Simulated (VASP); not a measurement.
# CdSe: anharmonic free energy by thermodynamic integration

CdSe, F-43m (no. 216), 64 atoms in the cell. PBE, thermodynamic integration from the harmonic crystal; PAW potentials Cd, Se (PBE set).

Temperature (K): 1280; Time per coupling point (ps): 20; Force field (from an earlier run): trained on the fly.

## Input

INCAR.step1:
```
PREC = Normal ; ENCUT = 310
ISYM = 0 ; ISMEAR = 0
SIGMA = 0.05 ; LWAVE = F
LCHARG = F ; ML_LMLFF = T
ML_MODE = run ; NWRITE = 0
IBRION = 0 ; ISIF = 2
TEBEG = 1280 ; POTIM = 2.0
RANDOM_SEED = 794963 0 0 ; MDALGO = 4
NHC_PERIOD = 40 ; NHC_NCHAINS = 3
SCALEE = 0.112702 ; NSW = 10000
ML_OUTBLOCK = 10
```

INCAR.step2, as INCAR.step1 but for:
```
- RANDOM_SEED = 794963 0 0
- SCALEE = 0.112702
+ RANDOM_SEED = 567050 0 0
+ SCALEE = 0.5
```

INCAR.step3 changes the same tags again: RANDOM_SEED = 375116 0 0; SCALEE = 0.887298.

KPOINTS:
```
k-points
0
Gamma
  1 1 1
```

POSCAR:
```
CdSe
   1.00000000000000
    12.2810847943999999    0.0000000000000000    0.0000000000000000
     0.0000000000000000   12.2810847943999999    0.0000000000000000
     0.0000000000000000    0.0000000000000000   12.2810847943999999
  Cd              Se
    32    32
Direct
     0.0028617757677127    0.9731088682915759    0.9955046403591979
     0.0028580383190714    0.9731007400751680    0.4955167762120359
     0.0028570389406659    0.4731015555936976    0.9955170607769034
     0.0028630370591569    0.4731104581898135    0.4955050329094344
     0.5028576064055715    0.9731029392324828    0.9955194634599125
     0.5028630559338776    0.9731128214190644    0.4955039286824269
     0.5028635715996932    0.4731092221351637    0.9955019287906547
     0.5028576070662586    0.4731027744773418    0.4955193850463423
     0.0028694028399440    0.2231008481442117    0.2455173817757480
     0.0028540239239253    0.2231175432452047    0.7455077874209999
     0.0028535109144334    0.7231141019792963    0.2455053612840099
     0.0028683596628061    0.7231030297067524    0.7455170826426450
     0.5028544078049251    0.2231187022003667    0.2455058727302700
     0.5028680668285751    0.2231061554365854    0.7455164606845605
     0.5028671666823783    0.7231027879470296    0.2455159796018403
     0.5028536983440107    0.7231190991677050    0.7455038115807692
     0.2528619912822339    0.9730999850939642    0.2455073376020893
     0.2528618617259995    0.9731147158098119    0.7455098149451300
     0.2528602767400891    0.4731116848993601    0.2455086941649860
     0.2528598308145529    0.4731031353379899    0.7455073103863017
     0.7528631022517521    0.9731115653836293    0.2455087163999393
     0.7528593028692481    0.9731025885277977    0.7455072877071454
     0.7528618739527977    0.4730984804541121    0.2455082789776733
     0.7528604868186228    0.4731140263850550    0.7455097927452576
     0.2528587479882560    0.2231063486945925    0.9955077744030129
     0.2528616236226611    0.2231002830028117    0.4955101758390718
     0.2528622939261823    0.7230996236163680    0.9955089040809951
     0.2528576894233787    0.7231073335461814    0.4955071424416690
     0.7528615751811951    0.2230961753152885    0.9955096292296578
     0.7528583561890377    0.2231038347624190    0.4955071765954565
     0.7528567621769793    0.7231058925182647    0.9955088708883516
     0.7528595505828141    0.7230991230275793    0.4955078717850072
     0.1278638107481007    0.0980951065313600    0.3705141456750152
     0.1278554406319834    0.0981135315376449    0.8705033243243062
     0.1278565877296105    0.5981133934186110    0.3705028695216002
     0.1278605194373265    0.5980971095626737    0.8705143215041986
     0.6278578454093339    0.0981145360727079    0.3705024072286451
     0.6278600669906420    0.0980975932676637    0.8705139120767076
     0.6278613992960597    0.5980942950642852    0.3705125327447590
     0.6278553565686446    0.5981154900342569    0.8705021189702429
     0.1278618149177170    0.3481053222483433    0.1205126335664100
     0.1278606282527441    0.3481070004900394    0.6205045739142672
     0.1278598336313504    0.8481056358528657    0.1205025140631986
     0.1278633229110094    0.8481054515744124    0.6205149678517959
     0.6278614996844317    0.3481053675331771    0.1205013230772893
     0.6278651149879726    0.3481048518640465    0.6205138652408446
     0.6278627666784851    0.8481062242169001    0.1205144838837110
     0.6278594026612091    0.8481076222837783    0.6205011026868296
     0.3778572155722471    0.0981092661725685    0.1205118667582107
     0.3778679676205279    0.0981092705426009    0.6205123475993694
     0.3778667914677132    0.5981059687489182    0.1205102813386164
     0.3778559116624299    0.5981081439615735    0.6205109247888617
     0.8778676708504715    0.0981075145872359    0.1205118588659857
     0.8778593700105615    0.0981076813909657    0.6205118990531511
     0.8778568548429124    0.5981074295933825    0.1205093839092511
     0.8778660404368304    0.5981099562185908    0.6205116576909390
     0.3778566543203715    0.3481107747043833    0.3705137321117726
     0.3778600890627462    0.3481059013555851    0.8705086357659304
     0.3778637498067126    0.8481038212088003    0.3705101151574036
     0.3778561748746221    0.8481110572637268    0.8705125262065961
     0.8778644760910840    0.3481031581478650    0.3705102656023926
     0.8778540552891203    0.3481093414740802    0.8705132700432665
     0.8778560777385267    0.8481082438851592    0.3705119459363819
     0.8778599810142773    0.8481056817387826    0.8705093904473059
```

Commands (each step's output is kept before the next begins):
```
cat potpaw_PBE.64/Cd/POTCAR potpaw_PBE.64/Se/POTCAR > POTCAR
cp ../ML_FF ML_FF
cp ../DYNMATFULL DYNMATFULL
cp ../POSCAR.min POSCAR
cp INCAR.step1 INCAR
mpirun -np 8 vasp_gam > vasp.out
cp ../POSCAR.min POSCAR
cp INCAR.step2 INCAR
mpirun -np 8 vasp_gam > vasp.out
cp ../POSCAR.min POSCAR
cp INCAR.step3 INCAR
mpirun -np 8 vasp_gam > vasp.out
```

## Result

- Anharmonic free energy (meV/atom): -20.2
- Standard error (meV/atom): 0.5
- Harmonic free energy, classical (meV/atom): -713
- Sampled time (ps): 60.0

Integrand over the coupling parameter:

| Lambda | Weight | Integrand (meV/atom) | Standard error |
|---|---|---|---|
| 0.1127 | 0.2778 | -1.20 | 0.28 |
| 0.5000 | 0.4444 | -14.86 | 0.44 |
| 0.8873 | 0.2778 | -47.75 | 1.53 |

Limits: ML_FF is the force field of an earlier training run on this subject; POSCAR.min is its relaxed minimum; DYNMATFULL holds the modes at that minimum; forces come from a force field fitted to DFT on this subject alone.

VASP 6.6.1 took 86 s on 8 cores (Intel Xeon 6975P-C (Granite Rapids)), a shared host.
